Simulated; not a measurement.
# ScMo₃: from a trial structure to a relaxed crystal

Computed with DFT PBE, scalar-relativistic, plane waves, PAW. Cutoff 420 eV, Γ-centred k mesh, Gaussian smearing, no spin polarisation in the final step.

The start puts ScMo₃ on the BiF3 (D0_3) structure type (Fm-3m, No. 225), with Sc in place of Bi, Mo in place of F, at a guessed volume.

```yaml
crystal:
  lattice:
    - [0.00000, 3.31001, 3.31001]
    - [3.31001, 0.00000, 3.31001]
    - [3.31001, 3.31001, 0.00000]
  atoms:
    - { symbol: Sc, position: [0.00000, 0.00000, 0.00000] }
    - { symbol: Mo, position: [0.50000, 0.50000, 0.50000] }
    - { symbol: Mo, position: [0.25000, 0.25000, 0.25000] }
    - { symbol: Mo, position: [0.75000, 0.75000, 0.75000] }
```

Cell and atoms relax at zero pressure; the relaxation can't lower the symmetry of the start. After a coarse first stage the cell is made exact in the group found at 0.06 Å.

Formation energies are uncorrected and refer to the elements' standard structures at the same level.

(1) Which crystal results?

(2) What are its volume, energy, density and gap?

Answers

(1) It keeps Fm-3m (No. 225). The result has the BiF3 (D0_3) structure. Conventional cell: a = 6.425 Å. Sc has 8 Mo at 2.78 Å and 6 Mo at 3.21 Å; Mo on Wyckoff site b (1 atom of the primitive cell) is coordinated by 8 Mo at 2.78 Å and 6 Sc at 3.21 Å; Mo on Wyckoff site c (2 atoms of the primitive cell) is coordinated by 4 Mo at 2.78 Å, 4 Sc at 2.78 Å and 6 Mo at 3.21 Å.

```xyz
4
Lattice="0.0000 3.2125 3.2125 3.2125 0.0000 3.2125 3.2125 3.2125 0.0000" Properties=species:S:1:pos:R:3 pbc="T T T"
Sc    0.0000    0.0000    0.0000
Mo    3.2125    3.2125    3.2125
Mo    1.6062    1.6062    1.6062
Mo    4.8187    4.8187    4.8187
```

(2) The volume per atom is 16.58 Å³, the density is 8.33 g/cm³ and the energy over the elements is 0.13 eV/atom. The gap on the 12×12×12 mesh is 0 eV (a metal).

The final run used a 12×12×12 mesh on its 4-atom cell and 0.10 eV smearing. For metals, differences of a few meV/atom aren't resolved. Symmetry constrained the relaxation, so the result can be a saddle point.

Cost: 4 runs of about 0.89 core-minutes in all, on Arm Neoverse V1 (shared hosts).